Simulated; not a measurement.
A relaxed cell of ZnSnS₂ is given with its symmetry left out. The cell was found from a structure generator's guess, not taken from experiment.

Method: DFT PBE, scalar-relativistic, plane waves, PAW. Cutoff 420 eV, Γ-centred mesh, Gaussian smearing, no spin polarisation.

```
CELL_PARAMETERS angstrom
3.92954 0.00000 0.00000
-1.96477 3.40308 0.00000
0.00000 0.00000 7.07707
ATOMIC_POSITIONS crystal
Zn 0.66667 0.33333 0.82048
Sn 0.00000 0.00000 0.27356
S 0.66667 0.33333 0.47938
S 0.33333 0.66667 0.92382
```

Energies over the elements count from the elements' standard structures at the same level, with no fitted energy shifts. The references include grey tin.

Problem. What space group does it have?

Solution. P3m1 (No. 156). Conventional cell: a = 3.930 Å, c = 7.077 Å. Zn is surrounded by 4 S at 2.38–2.41 Å; around Sn lie 3 S at 2.70 Å and 3 S at 3.36 Å; around S on its first site lie 1 Zn at 2.41 Å and 3 Sn at 2.70 Å; S on its second site has 3 Zn at 2.38 Å.

Problem. How far does it lie from the elements in energy?

Solution. −0.550 eV/atom. It lies below the elements, which doesn't yet make it stable against other compounds or structures.

Problem. Is it a metal?

Solution. No, the gap on the 12×12×4 mesh is 1.06 eV.

The last run used a 12×12×4 mesh (in the run's order of axes) for its 4-atom cell and Gaussian smearing of 0.02 eV. No dispersion correction is applied, so the spacing and binding between layers, chains or molecules are poorly described. Kohn–Sham gaps at this level usually fall short of measured ones. The reference form of S is held partly by dispersion forces, which this level lacks. A later test with randomly moved atoms came back to the same energy, though modes that don't fit the test's cell weren't probed.

Wall-clock times with 4 atoms in the input, where recorded: PBE single point, 8 s; PBE cell relaxation (2 runs), 85 s to 2.5 min each. They ran on one thread of Intel Xeon at 2.5 GHz (Skylake/Cascade Lake). Launch command: `dft run input.yaml --threads 1 --pin off --max-ram 2560MiB --backend cpu --events-out ev --progress --plain --runs-dir out`. This isn't a like-for-like benchmark. The hosts were shared, so the times are rough. The program was a development build.
